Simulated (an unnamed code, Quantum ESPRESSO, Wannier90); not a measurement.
# straight chain of alternating Au and Cu, spacing 2.39 Å: Wannier functions and conductance, part 2 of 5

Wanted: localised orbitals and the quantum conductance of this wire: straight chain of alternating Au and Cu, spacing 2.39 Å.

Quantum ESPRESSO 7.5 and Wannier90 3.1.0; plane-wave DFT, PBE, GBRV ultrasoft pseudopotentials; cross-check by the unnamed code with PAW datasets.

So far. Step 2 (Ground state): The run needed 16 iterations to bring the estimated error under 1e-07 Ry.

## (4) Neighbour list from wannier90 -pp

Level of this step: maximally localised Wannier functions and ballistic conductance; plane-wave DFT, PBE, GBRV ultrasoft pseudopotentials (Wannier90).

The .win file sets projections and windows: states in the frozen window are kept exactly, the outer window gives room to disentangle.

File wan.win:

```
num_wann = 12
num_bands = 33
num_iter = 200
num_print_cycles = 20
conv_tol = 1e-8
conv_window = 5
guiding_centres = true
dis_num_iter = 1500
dis_conv_tol = 1e-8
dis_win_min = -14.7553
dis_win_max = 5.2447
dis_froz_max = -2.2553
search_shells = 120
fermi_energy = -3.7553

transport = true
transport_mode = bulk
one_dim_axis = z
dist_cutoff = 19.04
dist_cutoff_mode = one_dim
tran_win_min = -4.0
tran_win_max = 2.0
tran_energy_step = 0.02

bands_plot = true
bands_num_points = 96
begin kpoint_path
G 0.0 0.0 0.0 Z 0.0 0.0 0.5
end kpoint_path

begin projections
Au:s;d
Cu:s;d
end projections

begin unit_cell_cart
ang
  8.0000000000 0.0000000000 0.0000000000
  0.0000000000 8.0000000000 0.0000000000
  0.0000000000 0.0000000000 4.7848000000
end unit_cell_cart

begin atoms_frac
  Au 0.0000000000 0.0000000000 0.0000000000
  Cu 0.0000000000 0.0000000000 0.5000000000
end atoms_frac

mp_grid = 1 1 8
begin kpoints
  0.0 0.0 0.0000000000
  0.0 0.0 0.1250000000
  0.0 0.0 0.2500000000
  0.0 0.0 0.3750000000
  0.0 0.0 0.5000000000
  0.0 0.0 0.6250000000
  0.0 0.0 0.7500000000
  0.0 0.0 0.8750000000
end kpoints
```

Started as:

```console
$ OMP_NUM_THREADS=1 wannier90.x -pp wan > wan.pp.log
```

Log:

```text
+---------------------------------------------------+
             |                                                   |
             |                   WANNIER90                       |
             |                                                   |
             +---------------------------------------------------+
             |                                                   |
             |        Welcome to the Maximally-Localized         |
             |        Generalized Wannier Functions code         |
             |                             |
             |                                                   |
             |                                                   |
             |  Wannier90 Developer Group:                       |
             |    Giovanni Pizzi    (EPFL)                       |
             |    Valerio Vitale    (Cambridge)                  |
             |    David Vanderbilt  (Rutgers University)         |
             |    Nicola Marzari    (EPFL)                       |
             |    Ivo Souza         (Universidad del Pais Vasco) |
             |    Arash A. Mostofi  (Imperial College London)    |
             |    Jonathan R. Yates (University of Oxford)       |
             |                                                   |
             |  For the full list of Wannier90 3.x authors,      |
             |  please check the code documentation and the      |
             |  README on the GitHub page of the code            |
             |                                                   |
             |                                                   |
             |  Please cite                                      |
             |                                                   |
             |  [ref] "Wannier90 as a community code:            |
             |        new features and applications",            |
             |        G. Pizzi et al., J. Phys. Cond. Matt. 32,  |
             |        165902 (2020).                             |
             |            |
             |                                                   |
             |  in any publications arising from the use of      |
             |  this code. For the method please cite            |
             |                                                   |
             |  [ref] "Maximally Localized Generalised Wannier   |
             |         Functions for Composite Energy Bands"     |
             |         N. Marzari and D. Vanderbilt              |
             |         Phys. Rev. B 56 12847 (1997)              |
             |                                                   |
             |  [ref] "Maximally Localized Wannier Functions     |
             |         for Entangled Energy Bands"               |
             |         I. Souza, N. Marzari and D. Vanderbilt    |
             |         Phys. Rev. B 65 035109 (2001)             |
             |                                                   |
             |                                                   |
             | Copyright (c) 1996-2020                           |
             |        The Wannier90 Developer Group and          |
             |        individual contributors                    |
             |                                                   |
             |      Release: 3.1.0        5th March    2020      |
             |                                                   |
             | This program is free software; you can            |
             | redistribute it and/or modify it under the terms  |
             | of the GNU General Public License as published by |
             | the Free Software Foundation; either version 2 of |
             | the License, or (at your option) any later version|
             |                                                   |
             | This program is distributed in the hope that it   |
             | will be useful, but WITHOUT ANY WARRANTY; without |
             | even the implied warranty of MERCHANTABILITY or   |
             | FITNESS FOR A PARTICULAR PURPOSE. See the GNU     |
             | General Public License for more details.          |
             |                                                   |
             | You should have received a copy of the GNU General|
             | Public License along with this program; if not,   |
             | write to the Free Software Foundation, Inc.,      |
             | 675 Mass Ave, Cambridge, MA 02139, USA.           |
             |                                                   |
             +---------------------------------------------------+
             +---------------------------------------------------+

 ******************************************************************************
 * -> Using CODATA 2006 constant values                                       *
 *    (                      *
 * -> Using Bohr value from CODATA                                            *
 ******************************************************************************

 Running in serial (with parallel executable)

                                    ------
                                    SYSTEM
                                    ------

                              Lattice Vectors (Ang)
                    a_1     8.000000   0.000000   0.000000
                    a_2     0.000000   8.000000   0.000000
                    a_3     0.000000   0.000000   4.784800

                   Unit Cell Volume:     306.22720  (Ang^3)

                        Reciprocal-Space Vectors (Ang^-1)
                    b_1     0.785398   0.000000   0.000000
                    b_2     0.000000   0.785398   0.000000
                    b_3     0.000000   0.000000   1.313155

 *----------------------------------------------------------------------------*
 |   Site       Fractional Coordinate          Cartesian Coordinate (Ang)     |
 +----------------------------------------------------------------------------+
 | Au   1   0.00000   0.00000   0.00000   |    0.00000   0.00000   0.00000    |
 | Cu   1   0.00000   0.00000   0.50000   |    0.00000   0.00000   2.39240    |
 *----------------------------------------------------------------------------*
                                ------------
                                K-POINT GRID
                                ------------

             Grid size =  1 x  1 x  8      Total points =    8

 *---------------------------------- MAIN ------------------------------------*
 |  Number of Wannier Functions               :                12             |
[...]
|  Write on-site energies <0n|H|0n> to file  :                 F             |
 |  Use guiding centre to control phases      :                 T             |
 |  Use phases for initial projections        :                 F             |
 |  Iterations before starting guiding centres:                 0             |
 |  Iterations between using guiding centres  :                 1             |
 *----------------------------------------------------------------------------*
 *------------------------------- DISENTANGLE --------------------------------*
 |  Using band disentanglement                :                 T             |
 |  Total number of iterations                :              1500             |
 |  Mixing ratio                              :             0.500             |
 |  Convergence tolerence                     :         1.000E-08             |
 |  Convergence window                        :                 3             |
 *----------------------------------------------------------------------------*
 *-------------------------------- PLOTTING ----------------------------------*
 |  Plotting interpolated bandstructure       :                 T             |
 |   Number of K-path sections                :                 1             |
 |   Divisions along first K-path section     :                96             |
 |   Output format                            :           gnuplot             |
 |   Output mode                              :               s-k             |
 *----------------------------------------------------------------------------*
 |   K-space path sections:                                                   |
 |    From: G       0.000  0.000  0.000     To: Z       0.000  0.000  0.500   |
 *----------------------------------------------------------------------------*
 *------------------------------- TRANSPORT ----------------------------------*
 |  Transport mode                            :              bulk             |
 |   Hamiltonian from external files          :                 F             |
 |   System extended in                       :                 z             |
 |   Centre of the unit cell to which WF are translated (fract. coords):      |
 |                                       0.000000,    0.000000,    0.000000   |
 |  Fermi energy (eV)                         :            -3.755             |
 *----------------------------------------------------------------------------*

 *---------------------------------- K-MESH ----------------------------------*
 +----------------------------------------------------------------------------+
 |                    Distance to Nearest-Neighbour Shells                    |
 |                    ------------------------------------                    |
 |          Shell             Distance (Ang^-1)          Multiplicity         |
 |          -----             -----------------          ------------         |
 |             1                   0.164144                      2            |
 |             2                   0.328289                      2            |
 |             3                   0.492433                      2            |
 |             4                   0.656578                      2            |
 |             5                   0.785398                      4            |
 |             6                   0.802368                      8            |
 |             7                   0.820722                      2            |
 |             8                   0.851248                      8            |
 |             9                   0.927006                      8            |
 |            10                   0.984866                      2            |
 |            11                   1.023692                      8            |
 |            12                   1.110721                      4            |
 |            13                   1.122784                      8            |
 |            14                   1.135973                      8            |
 |            15                   1.149011                      2            |
 |            16                   1.158220                      8            |
[...]
|           113                   2.851527                      8            |
 |           114                   2.862683                      8            |
 |           115                   2.871583                      8            |
 |           116                   2.874290                     16            |
 |           117                   2.889795                     16            |
 |           118                   2.892258                     16            |
 |           119                   2.898877                      8            |
 |           120                   2.906914                     16            |
 +----------------------------------------------------------------------------+
 | The b-vectors are chosen automatically                                     |
 | The following shells are used:   1,  5                                     |
 +----------------------------------------------------------------------------+
 |                        Shell   # Nearest-Neighbours                        |
 |                        -----   --------------------                        |
 |                          1               2                                 |
 |                          5               4                                 |
 +----------------------------------------------------------------------------+
 | Completeness relation is fully satisfied [Eq. (B1), PRB 56, 12847 (1997)]  |
 +----------------------------------------------------------------------------+
 |                  b_k Vectors (Ang^-1) and Weights (Ang^2)                  |
 |                  ----------------------------------------                  |
 |            No.         b_k(x)      b_k(y)      b_k(z)        w_b           |
 |            ---        --------------------------------     --------        |
 |             1         0.000000    0.000000    0.164144    18.557430        |
 |             2         0.000000    0.000000   -0.164144    18.557430        |
 |             3         0.785398    0.000000    0.000000     0.810569        |
 |             4         0.000000    0.785398    0.000000     0.810569        |
 |             5         0.000000   -0.785398    0.000000     0.810569        |
 |             6        -0.785398    0.000000    0.000000     0.810569        |
 +----------------------------------------------------------------------------+
 |                           b_k Directions (Ang^-1)                          |
 |                           -----------------------                          |
 |            No.           x           y           z                         |
 |            ---        --------------------------------                     |
 |             1         0.000000    0.000000    0.164144                     |
 |             2         0.785398    0.000000    0.000000                     |
 |             3         0.000000    0.785398    0.000000                     |
 +----------------------------------------------------------------------------+

 *============================================================================*

 Starting a new Wannier90 calculation ...

 Exiting... wan.nnkp written.
```

## (5) Overlaps and projections

pw2wannier90.x computes the overlaps between neighbouring k-points and the projections.

File wan.p2w.in:

```
&inputpp
  prefix = 'nscf'
  outdir = './out'
  seedname = 'wan'
  write_mmn = .true.
  write_amn = .true.
  write_unk = .false.
/
```

Started as:

```console
$ OMP_NUM_THREADS=1 mpirun -n 2 pw2wannier90.x -in wan.p2w.in > wan.p2w.out
```

Log:

```text
[banner, memory and clock lines left out]
Program PW2WANNIER v.7.5 starts

          URL

     Reading nscf_save data

     ./out/nscf.save/

     IMPORTANT: XC functional enforced from input :
     Exchange-correlation= PBE
                           (   1   4   3   4   0   0   0)
     Any further DFT definition will be discarded
     Please, verify this is what you really want

     Check: negative core charge=   -0.000001

     negative rho (up, down):  2.974E-05 0.000E+00
     Reading collected, re-writing distributed wavefunctions

      Spin CASE ( default = unpolarized )

  Wannier mode is: standalone

  -----------------
  *** Reading nnkp
  -----------------

  Checking info from wannier.nnkp file

  - Real lattice is ok
  - Reciprocal lattice is ok
  - K-points are ok
  - Number of wannier functions is ok ( 12)
  - All guiding functions are given

  Projections:
    0.000000    0.000000    0.000000  0  1  1    1.000000
    0.000000    0.000000    0.000000  2  1  1    1.000000
    0.000000    0.000000    0.000000  2  2  1    1.000000
    0.000000    0.000000    0.000000  2  3  1    1.000000
    0.000000    0.000000    0.000000  2  4  1    1.000000
    0.000000    0.000000    0.000000  2  5  1    1.000000
    0.000000    0.000000    0.299050  0  1  1    1.000000
    0.000000    0.000000    0.299050  2  1  1    1.000000
    0.000000    0.000000    0.299050  2  2  1    1.000000
    0.000000    0.000000    0.299050  2  3  1    1.000000
    0.000000    0.000000    0.299050  2  4  1    1.000000
    0.000000    0.000000    0.299050  2  5  1    1.000000

  Reading data about k-point neighbours

  All neighbours are found

  Opening pp-files

  *** Compute  A projections

  Number of local k points =        8
       1       2       3       4       5       6       7       8
  AMN calculated

  ---------------
  *** Compute  M
  ---------------

  Number of local k points =        8
       1       2       3       4       5       6       7       8
  MMN calculated

  *** Orbital terms are not computed

  *** SHC terms are not computed

  ----------------
  *** Write bands
  ----------------

  *** Plot info is not printed

  *** Parity info is not printed

  ------------
  *** Stop pp
  ------------

     Internal routines:
```

(Part 2 of 5 ends here.)

[Logs are printed without paths, hosts, clocks, repeated set-up lines and the standing remarks that a program may print on its own settings, such as how far it seeks lower states.]

[Hosts, paths, dates, database ids (printed as entryN), source tags and the programs' standing remarks are cut or masked in the printed files.]

[Maps of the electrostatic potential energy from the unnamed code leave out the sawtooth potential of an applied field or a dipole correction, so their vacuum need not be flat; planar profiles and work functions include it.]
